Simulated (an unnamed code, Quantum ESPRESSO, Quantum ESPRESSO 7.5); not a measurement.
**Gate doping of H-SiC-F chair, 1 layer**

How rigid are the bands of H-SiC-F chair, 1 layer under field-effect doping?

Calculated with Quantum ESPRESSO 7.5; plane-wave DFT, PBE, GBRV ultrasoft pseudopotentials (geometry by the unnamed code with PAW datasets; geometry under PBE).

**1. Starting point**

The cell holds 4 atoms: 1 F, 1 C, 1 Si and 1 H. Its edges and angles: a = 3.086 Å, b = 3.086 Å, c = 25.373 Å, α = 90.0°, β = 90.0°, γ = 120.0°. Vacuum lies along c.

This sheet is a model structure: its symmetry is held, and its stability is not tested here.

**2. Relaxation with the unnamed code**

A relaxation in the unnamed code fixes the structure of this slab for the runs on it.

File input.yaml:

```yaml
crystal:
  lattice:
    - [3.0855, 0.0, 0.0]
    - [-1.54275, 2.6721213834, 0.0]
    - [0.0, 0.0, 25.3733333333]
  atoms:
    - { symbol: F, position: [0.6666666667, 0.3333333333, 0.4335260116] }
    - { symbol: C, position: [0.6666666667, 0.3333333333, 0.4859432475] }
    - { symbol: Si, position: [0.3333333333, 0.6666666667, 0.5105097215] }
    - { symbol: H, position: [0.3333333333, 0.6666666667, 0.5664739884] }
kpoints:
  mp_grid: { grid: [12, 12, 1] }
hamiltonian:
  xc: pbe
scf:
  occupations: { method: fermi_dirac, width: 0.05 }
  convergence: { dr2_threshold: 1.0e-08 }
efield:
  axis: 3
  dipole_correction: true
  ramp_position: 0.97
  ramp_width: 0.04
relax:
  f_tol: 0.01
  cell: { fix: [c, alpha, beta] }
output:
  write_potential: true
  write_density: true
  volumetric_format: npy
```

The run is started by

```sh
$ dft run input.yaml --threads 2 --pin off --max-ram 4096MiB --backend cpu --events-out ev --progress --plain --runs-dir out
```

Numbers of over 12 decimals in the logs are rounded to 6 here.

The program printed:

```text
Warning: relax.cell: scf.convergence.dr2_threshold = 1e-8 eV is looser than the 4e-10 eV advised for a relaxation that steers and ends on the stress (1e-10 eV for each atom of the cell: 4). What an SCF threshold leaves in a stress goes as its square root, and in the free energy as the threshold itself, and one threshold admits the most on a small cell: [figures from the program's tests cut] Set scf.convergence.dr2_threshold to 4e-10 eV or tighter. The threshold is an SCF's pass mark: one that does not reach it within its budget of iterations ends unconverged, or closes short of it on a stop that the run arms, and scf.convergence.dr2_threshold's page says what that costs each kind of run
Engine: dft, aarch64-unknown-linux-gnu
Pseudopotentials: kind: paw
Pseudopotential: F, paw, valence charge 7, recommended cutoff 420 eV (normal), F.paw
Pseudopotential: C, paw, valence charge 4, recommended cutoff 420 eV (normal), C.paw
Pseudopotential: Si, paw, valence charge 4, recommended cutoff 420 eV (normal), Si.paw
Pseudopotential: H, paw, valence charge 1, recommended cutoff 420 eV (normal), H.paw
Functional definition: PBE
  parameter kappa = 0.804
  parameter beta = 0.066725
  exchange = pbe_x(kappa = kappa, mu = beta*pi^2/3)
  correlation = pbe_c(beta = beta)
Crystal: 4 atoms, lattice volume = 209.199 Å³
Basis set: ecut = 420 eV, 4093 PW (Γ), exchange–correlation on 48×48×360 points (8 copies of the dense FFT grid, shifted against one another)
Bands: 12, of which v1, the nominal top of the filled ones, is band 8 counted from 1 (7 counted from 0)
Symmetry: 6 space group operations
Space group: P3m1 (ITA 156), of the structure as read, at distance tolerance 5.9e-5 Å
k-points: 19 of 144 (time reversal used)
Non-local potential: F, projectors of the file, l = 0: 2, l = 1: 2, l = 2: 1
Non-local potential: C, projectors of the file, l = 0: 2, l = 1: 2, l = 2: 1
Non-local potential: Si, projectors of the file, l = 0: 2, l = 1: 2, l = 2: 2
Non-local potential: H, projectors of the file, l = 0: 2, l = 1: 1
PAW form: soft (Blöchl's): semilocal exchange-correlation on the pseudo side does not see the compensation charge
PAW one-centre angular grid: F, 110 points (default); XC on 64 Gauss nodes
PAW one-centre angular grid: C, 110 points (default); XC on 64 Gauss nodes
PAW one-centre angular grid: Si, 110 points (default); XC on 64 Gauss nodes
PAW one-centre angular grid: H, 110 points (default); XC on 64 Gauss nodes
Initial density: superposition of atomic densities (neutral atoms: chi_scale 0, normalization atom), corrected by the library's trained network
Initial wavefunctions: pseudopotential atomic-orbital guess
Functional: x = pbe(κ = 0.804, μ = 0.219515), c = pbe(β = 0.066725)
SCF iter   1: F=—  HF=-1709.511666 eV  |F-HF|=—  |Δ(HF+E_count)|=         —  Δρ=5.02e-3  dr2=1.06e-1  ethr=1.77e-3  p=0.052 e·Å  D=4.52e-2 V/Å  ΔV_dip=-1.15 eV  dr2_dipole=9.40e-3  V_vac-E_F(+/−)=3.41/4.56 eV  ⟨swp⟩=8.8  Hψ=1962  notcnv=0
efield: sawtooth ramp at fractional position 0.9700 (set: `efield.ramp_position`, or a place that a band, a saddle search or an elastic batch's reference lends), width 0.0400; the density the first Hamiltonian is built on has a dipole p = 0.052 e·Å; the dipole correction subtracts the counter field D = 4.52e-2 V/Å, which shifts the + side's vacuum level by -1.15 eV against the − side's; the planar-averaged density in the ramp window peaks in size at 3.8e-6 e/Å³
preconditioner: auto → none  [insulator: Δε(μ)=2.570 eV  Ē_g=12.032 eV  σ=0.050 eV  W_gap=1.00  n_scr=14 (ndim 8)  ℏωp=9.6 eV  f_vac=0.759  D(μ)=0.00/eV (n_scr^D=0)  ε∞_Penn≈1.6]
SCF iter   2: F=—  HF=-1709.517333 eV  |F-HF|=—  |Δ(HF+E_count)|=   5.67e-3  Δρ=6.90e-3  dr2=1.53e-1  ethr=6.61e-4  p=0.126 e·Å  D=1.09e-1 V/Å  ΔV_dip=-2.76 eV  dr2_dipole=1.66e-2  V_vac-E_F(+/−)=2.82/5.58 eV  ⟨swp⟩=3.6  Hψ=698  notcnv=0
SCF iter   3: F=—  HF=-1709.484740 eV  |F-HF|=—  |Δ(HF+E_count)|=   3.26e-2  Δρ=1.61e-3  dr2=2.64e-3  ethr=6.61e-4  p=0.086 e·Å  D=7.45e-2 V/Å  ΔV_dip=-1.89 eV  dr2_dipole=1.89e-6  V_vac-E_F(+/−)=3.31/5.20 eV  ⟨swp⟩=3.3  Hψ=523  notcnv=0
SCF iter   4: F=—  HF=-1709.485028 eV  |F-HF|=—  |Δ(HF+E_count)|=   2.87e-4  Δρ=5.41e-4  dr2=4.63e-4  ethr=1.65e-5  p=0.089 e·Å  D=7.67e-2 V/Å  ΔV_dip=-1.95 eV  dr2_dipole=1.20e-5  V_vac-E_F(+/−)=3.34/5.29 eV  ⟨swp⟩=2.4  Hψ=509  notcnv=0
SCF iter   5: F=—  HF=-1709.485192 eV  |F-HF|=—  |Δ(HF+E_count)|=   1.65e-4  Δρ=9.45e-5  dr2=1.27e-5  ethr=2.89e-6  p=0.088 e·Å  D=7.63e-2 V/Å  ΔV_dip=-1.94 eV  dr2_dipole=2.56e-7  V_vac-E_F(+/−)=3.39/5.33 eV  ⟨swp⟩=2.9  Hψ=414  notcnv=0
SCF iter   6: F=—  HF=-1709.485267 eV  |F-HF|=—  |Δ(HF+E_count)|=   7.45e-5  Δρ=3.04e-5  dr2=9.58e-7  ethr=7.93e-8  p=0.088 e·Å  D=7.61e-2 V/Å  ΔV_dip=-1.93 eV  dr2_dipole=4.64e-10  V_vac-E_F(+/−)=3.40/5.33 eV  ⟨swp⟩=2.1  Hψ=384  notcnv=0
SCF iter   7: F=—  HF=-1709.485281 eV  |F-HF|=—  |Δ(HF+E_count)|=   1.48e-5  Δρ=5.65e-6  dr2=4.42e-8  ethr=5.99e-9  p=0.088 e·Å  D=7.60e-2 V/Å  ΔV_dip=-1.93 eV  dr2_dipole=2.83e-9  V_vac-E_F(+/−)=3.40/5.33 eV  ⟨swp⟩=2.0  Hψ=416  notcnv=0
SCF iter   8: F=-1709.485281 eV  HF=-1709.485281 eV  |F-HF|=6.21e-9  |Δ(HF+E_count)|=   8.72e-8  Δρ=1.75e-6  dr2=2.97e-9  ethr=6.25e-11  p=0.088 e·Å  D=7.61e-2 V/Å  ΔV_dip=-1.93 eV  dr2_dipole=9.77e-12  V_vac-E_F(+/−)=3.40/5.33 eV  ⟨swp⟩=10.1  Hψ=1560  notcnv=0
SCF 1 converged in 8 iterations: F = -1709.485281 eV  dr2 = 2.97e-9
  greatest PAW one-centre occupation: 0.933 electrons in one spin orbital (limit 2), on the F atom at site 0 (counted from 0), in its partial waves of l = 0
relax step   1: F+E_penalty+E_count = -1709.48528142 eV  Δ(F+E_penalty+E_count) = +0.000e0 eV  max|allowed force component| = 3.685e0 eV/Å  Δτ_max = 0.0000 Å  P = +2.907 GPa  Ω = 209.199 Å³  fix = [c, alpha, beta]  reactions: c +5.796 GPa  (8 SCF iters, accepted)
Crystal: 4 atoms, lattice volume = 213.318 Å³
Basis set: ecut = 420 eV, 4153 PW (Γ), exchange–correlation on 48×48×360 points (8 copies of the dense FFT grid, shifted against one another)
Initial density: handed on by an earlier stage of this run
Initial wavefunctions: those handed on with the density
iter 1 solved again at ethr=3.68e-4 eV; its pass at ethr=3.10e-3 eV (dr2=5.89e-2 eV) is discarded
SCF iter   1: F=—  HF=-1709.695013 eV  |F-HF|=—  |Δ(HF+E_count)|=         —  Δρ=8.74e-3  dr2=5.93e-2  ethr=3.68e-4  p=0.090 e·Å  D=7.61e-2 V/Å  ΔV_dip=-1.93 eV  dr2_dipole=1.21e-3  V_vac-E_F(+/−)=3.39/5.32 eV  ⟨swp⟩=1.0  Hψ=1892  notcnv=0
[...]
relax step   7: F+E_penalty+E_count = -1709.73951452 eV  Δ(F+E_penalty+E_count) = -8.870e-3 eV  max|allowed force component| = 1.064e-3 eV/Å  Δτ_max = 0.0000 Å  P = +0.065 GPa  Ω = 218.530 Å³  fix = [c, alpha, beta]  reactions: c -0.001 GPa  stress off target by 9.75e-2 GPa on what of the cell is left free  SCF on the basis re-selected at this cell (its energy is not comparable with the rows above)  (8 SCF iters)
[...]
relax step   8: F+E_penalty+E_count = -1709.73928009 eV  Δ(F+E_penalty+E_count) = +2.344e-4 eV  max|allowed force component| = 1.209e-3 eV/Å  Δτ_max = 0.0006 Å  P = +0.007 GPa  Ω = 219.214 Å³  energy of the carried Pulay correction = -4.625e-4 eV  fix = [c, alpha, beta]  reactions: c +0.001 GPa  (6 SCF iters, accepted)
iter 1 solved again at ethr=1.45e-7 eV; its pass at ethr=3.10e-3 eV (dr2=2.32e-5 eV) is discarded
SCF iter   1: F=—  HF=-1709.739582 eV  |F-HF|=—  |Δ(HF+E_count)|=         —  Δρ=2.37e-5  dr2=9.32e-8  ethr=1.45e-7  p=0.113 e·Å  D=9.32e-2 V/Å  ΔV_dip=-2.36 eV  dr2_dipole=2.01e-11  V_vac-E_F(+/−)=3.84/6.20 eV  ⟨swp⟩=3.6  Hψ=2703  notcnv=0
efield: sawtooth ramp at fractional position 0.9700 (set: `efield.ramp_position`, or a place that a band, a saddle search or an elastic batch's reference lends), width 0.0400; the density the first Hamiltonian is built on has a dipole p = 0.113 e·Å; the dipole correction subtracts the counter field D = 9.32e-2 V/Å, which shifts the + side's vacuum level by -2.36 eV against the − side's; the planar-averaged density in the ramp window peaks in size at 5.2e-6 e/Å³
preconditioner: auto → none  [insulator: Δε(μ)=2.692 eV  Ē_g=11.188 eV  σ=0.050 eV  W_gap=1.00  n_scr=14 (ndim 8)  ℏωp=9.4 eV  f_vac=0.759  D(μ)=0.00/eV (n_scr^D=0)  ε∞_Penn≈1.7]
SCF iter   2: F=—  HF=-1709.739710 eV  |F-HF|=—  |Δ(HF+E_count)|=   1.27e-4  Δρ=1.12e-5  dr2=3.91e-8  ethr=5.82e-10  p=0.113 e·Å  D=9.32e-2 V/Å  ΔV_dip=-2.36 eV  dr2_dipole=1.78e-9  V_vac-E_F(+/−)=3.84/6.20 eV  ⟨swp⟩=3.0  Hψ=450  notcnv=0
SCF iter   3: F=—  HF=-1709.739762 eV  |F-HF|=—  |Δ(HF+E_count)|=   5.18e-5  Δρ=6.24e-6  dr2=4.94e-8  ethr=2.44e-10  p=0.113 e·Å  D=9.31e-2 V/Å  ΔV_dip=-2.36 eV  dr2_dipole=6.00e-9  V_vac-E_F(+/−)=3.84/6.20 eV  ⟨swp⟩=2.9  Hψ=470  notcnv=0
iter 4 met the thresholds in force, and the SCF goes on: an eigenvalue changes by 55.65 meV, over its tolerance of 3.16 meV (output.eigenvalues, Limitations)
SCF iter   4: F=-1709.739789 eV  HF=-1709.739781 eV  |F-HF|=7.03e-6  |Δ(HF+E_count)|=   1.99e-5  Δρ=1.95e-6  dr2=2.10e-9  ethr=6.25e-11  p=0.113 e·Å  D=9.31e-2 V/Å  ΔV_dip=-2.36 eV  dr2_dipole=2.12e-10  V_vac-E_F(+/−)=3.84/6.20 eV  ⟨swp⟩=11.5  Hψ=1969  notcnv=0
iter 5 met the thresholds in force, and the SCF goes on: an eigenvalue changes by 11.00 meV, over its tolerance of 3.16 meV (output.eigenvalues, Limitations)
SCF iter   5: F=-1709.739789 eV  HF=-1709.739788 eV  |F-HF|=6.49e-7  |Δ(HF+E_count)|=   6.38e-6  Δρ=3.79e-7  dr2=6.74e-11  ethr=1.31e-11  p=0.113 e·Å  D=9.31e-2 V/Å  ΔV_dip=-2.36 eV  dr2_dipole=4.58e-13  V_vac-E_F(+/−)=3.84/6.20 eV  ⟨swp⟩=9.8  Hψ=1734  notcnv=0
Mixer restart at iter 5: flushing history
SCF iter   6: F=-1709.739789 eV  HF=-1709.739789 eV  |F-HF|=1.91e-10  |Δ(HF+E_count)|=   6.49e-7  Δρ=3.15e-7  dr2=1.95e-10  ethr=1.00e-12  p=0.113 e·Å  D=9.31e-2 V/Å  ΔV_dip=-2.36 eV  dr2_dipole=4.96e-12  V_vac-E_F(+/−)=3.84/6.20 eV  ⟨swp⟩=7.7  Hψ=1564  notcnv=0
SCF 9 converged in 6 iterations: F = -1709.739789 eV  dr2 = 1.95e-10
relax step   9: F+E_penalty+E_count = -1709.73978850 eV  Δ(F+E_penalty+E_count) = -5.084e-4 eV  max|allowed force component| = 1.105e-3 eV/Å  Δτ_max = 0.0000 Å  P = +0.009 GPa  Ω = 219.214 Å³  fix = [c, alpha, beta]  reactions: c +0.001 GPa  stress off target by 1.24e-2 GPa on what of the cell is left free  SCF on the basis re-selected at this cell (its energy is not comparable with the rows above)  (6 SCF iters)
basis re-selected at this cell: Δ(F+E_penalty+E_count) = -5.084e-4 eV, ΔP = +0.002 GPa vs the last step (what re-selecting the basis moved, of the pressure what is left beyond the Pulay correction that the steps carried, after the strain that the cell walked since its last selection, with what the two solves' SCF thresholds leave and, on support functions, any second-order correction that the steps lacked; it is no m [...]
WARN: The output density's exchange-correlation potential varies sharply where the density is thin. Do not read a vacuum level from v_tot or v_xc, or from such a field of the output density. On a cell that repeats whose density bears no net charge and no dipole along the vacuum's axis use v_es (v_loc + v_h of the components); under efield.dipole_correction with no amplitude use v_es + v_field, which holds any externa [...]
SCF converged after 6 iterations
an eigenvalue changed by more than its tolerance at an iteration that met the thresholds in force, so the SCF went on 2 times, its first undamped step at iteration 5: the last check found none over its tolerance
Free energy (F): -1709.739789 eV
Harris-Foulkes:  -1709.739789 eV  (|F-HF|=1.91e-10)
Internal energy: -1709.739789 eV  (E = F + TS)
E sigma→0 (E₀):  -1709.739789 eV
Fermi energy:    -2.967941 eV
Dipole field:    D = 0.093148 V/Å  (p = 0.112844 e·Å, saw-weighted, corrected)
Work function:   Φ+ = 3.8361 eV   Φ− = 6.1996 eV
Levels:          The Fermi level and band energies are counted from a zero that moves with the ramp; work functions are not
--- Per-component energies (eV) ---
  E_band       = -193.005740
  E_kinetic    = 349.704179
  E_local      = -8936.276167  (includes V_loc(G=0)·N_el)
  E_nonlocal   = 127.148997
  E_hartree    = 4280.138919
  E_xc         = -191.459966
  E_vxc        = -219.390772  (∫ρ·V_xc dr)
  E_paw        = -812.507083  (= ΣΔE_a)
  E_vpaw       = -75.118357  (= ΣTr[D̂ρ^β])
  E_aug_tail   = 0.000811  (compensation charges beyond the density's cutoff)
  E_efield     = 0.005256  (sawtooth field / dipole correction)
  E_vefield    = 0.647902  (∫n·V_field dr)
  E_ewald      = 3473.505266
  E_smearing   = -0.000000  (= −TS)
  E_closure    = 0.000000  (closes the sum)
  Σ components = -1709.739789   (vs F -1709.739789, Δ=0.00e0)
--- Forces (eV/Å), atoms counted from 1 ---
  atom   1  F      0.00000000    -0.00000000     0.00002736
  atom   2  C     -0.00000000     0.00000000     0.00004225
  atom   3  Si     0.00000000    -0.00000000    -0.00110196
  atom   4  H      0.00000000    -0.00000000     0.00104551
  max |Σ_I F_I| component: 1.32e-5 eV/Å
--- Stress (GPa, compression-positive) ---
        0.012373       0.000000      -0.000000
       -0.000000       0.012373       0.000000
       -0.000000       0.000000       0.000995
  P = ⅓ Tr σ = 0.0086 GPa (0.086 kbar)
--- Band table (eV; the first three rows and the last of 19) ---
  k-point 0: bands = [... 4 lower, -8.6205, -8.4996, -4.3374, -4.3374, -1.6454, 0.2190, 1.2326, 2.1230]
  k-point 1: bands = [... 4 lower, -8.6580, -8.4164, -4.7614, -4.4501, -1.3867, 0.3760, 1.3746, 2.2355]
  k-point 2: bands = [... 4 lower, -8.7589, -8.3534, -5.6019, -4.7205, -0.9279, 0.6476, 1.6679, 1.9540]
  k-point 18: bands = [... 4 lower, -10.2332, -8.8510, -7.1754, -6.2184, 0.6562, 0.6774, 3.4676, 4.4942]
--- Relaxed structure (7 steps of the walk, 7 accepted, 2 SCFs on fresh bases) ---
  F+E_penalty+E_count = -1709.73978850 eV   max|allowed force component| = 1.105e-3 eV/Å   (the final SCF, on the basis selected at the relaxed cell)
  cell:  # Å, volume = 219.2136 Å³
    - [3.158491, 0.0, 0]
    - [-1.579245, 2.735333, 0]
    - [0, 0, 25.3733333333]
  atoms:
    - { symbol: F, position: [0.666667, 0.333333, 0.430567] }
    - { symbol: C, position: [0.666667, 0.333333, 0.486839] }
    - { symbol: Si, position: [0.333333, 0.666667, 0.509982] }
    - { symbol: H, position: [0.333333, 0.666667, 0.569065] }
```

The job ended after 23 s (2 threads of Arm Neoverse V2, shared host; peak memory 0.42 GiB; 44 s of CPU time).

Step by step:

```tsv
step	energy less that of the first step (eV)	largest force component (eV/Å)	pressure (GPa)	volume (Å³)
1	0.0000	3.6850	2.91	209.20
2	-0.1946	1.4965	1.12	213.32
3	-0.2417	0.4435	0.12	219.06
4	-0.2449	0.1077	-0.04	218.82
5	-0.2452	0.0215	-0.02	218.70
6	-0.2454	0.0015	0.00	218.53
7*	-0.2542	0.0011	0.06	218.53
8	-0.2540	0.0012	0.01	219.21
9*	-0.2545	0.0011	0.01	219.21
```

Relaxation steps marked * repeat the geometry before them on a plane-wave basis chosen anew for their cell, so energy and pressure can jump there.

```tsv
cell as run	before	after	change
a (Å)	3.086	3.158	+2.4 %
b (Å)	3.086	3.158	+2.4 %
```

The atoms that moved most (Å, along periodic axes as changes of fractional coordinates times the final cell, across vacuum about the mean position):

```tsv
atom	dx	dy	dz	length
F1	0.000	0.000	-0.075	0.075
H4	0.000	0.000	0.066	0.066
C2	0.000	0.000	0.023	0.023
Si3	0.000	0.000	-0.013	0.013
```

Numbers from this step:

- free energy: -1709.7398 eV
- Fermi energy: -2.968 eV
- gap by band count: 2.692 eV
- symmetry operations: 6
- dipole along the normal: 0.1128 e·Å
- vacuum level at the upper face over a Fermi level inside the gap: 3.836 eV
- vacuum level at the lower face over a Fermi level inside the gap: 6.200 eV

(Part 1 of 7 ends here.)

[Logs are printed without paths, hosts, clocks, repeated set-up lines and the standing remarks that a program may print on its own settings, such as how far it seeks lower states.]

[Hosts, paths, dates, database ids (printed as entryN), source tags and the programs' standing remarks are cut or masked in the printed files.]

[Maps of the electrostatic potential energy from the unnamed code leave out the sawtooth potential of an applied field or a dipole correction, so their vacuum need not be flat; planar profiles and work functions include it.]
